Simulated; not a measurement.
Theory: DFT PBE, scalar-relativistic, plane waves, PAW. All cells share a 420 eV cutoff and Γ-centred k meshes spaced about 0.3 Å⁻¹ or finer (0.25 for metals, 2π included). No spin polarisation.

Relaxed structures of AlRu4, with energies over the first row. Coordination counts all near atoms (those within 1.25 times the shortest distance at each site).

```
#    form                     sites  V (Å³/atom)  coordination  ΔE (meV/atom)
1   P-3m1          Al 1a; Ru 2d, 2d         13.9  Al 12, Ru 12              0
2  P2_1/m  Al 2e; Ru 2e, 2e, 2e, 2e         13.9  Al 12, Ru 12             28
```

A further structure, relaxed alike:

```cif
data_structure
_symmetry_space_group_name_H-M 'I4/m'
_symmetry_Int_Tables_number 87
_cell_length_a 6.0538
_cell_length_b 6.0538
_cell_length_c 3.8013
_cell_angle_alpha 90.000
_cell_angle_beta 90.000
_cell_angle_gamma 90.000
_cell_volume 139.31
loop_
_atom_site_label
_atom_site_type_symbol
_atom_site_symmetry_multiplicity
_atom_site_Wyckoff_symbol
_atom_site_fract_x
_atom_site_fract_y
_atom_site_fract_z
_atom_site_occupancy
Al1 Al 2 a 0.00000 0.00000 0.00000 1
Ru1 Ru 8 h 0.19471 0.39979 0.00000 1
```

Task: Place it among the others.

Result: It is the highest, 47 meV/atom above row 1, with space group I4/m (No. 87) and 13.9 Å³/atom. Counting all near atoms, this cell and row 1 both have Al 12, Ru 12. Al has 12 Ru at 2.69–2.72 Å; around Ru lie 9 Ru at 2.65–2.75 Å and 3 Al at 2.69–2.72 Å.

The k mesh leaves some 4 meV/atom of noise in the energy of each metallic cell. Trial moments fell under 0.15 μB along the way in P-3m1, P2_1/m and I4/m; another start might hold them. With atoms moved at random, row 1 came back. Row 2 and the further cell had no clear such test and can be saddle points.

Wall-clock times, where recorded: PBE single point (3 runs, 5 to 10 atoms), 7.2 s to 1.8 min each on one thread; PBE cell relaxation (3 runs, 5 to 10 atoms), 41 s to 6.6 min each on one thread; PBE phonon run, 7.8 min on 3 threads. They ran on Arm Neoverse V2. Launch command of the longest: `dft run input.yaml --threads 3 --pin off --max-ram 7680MiB --backend cpu --events-out ev --progress --plain --runs-dir out`. This isn't a like-for-like benchmark. The hosts were shared with other jobs. The program was a development build.
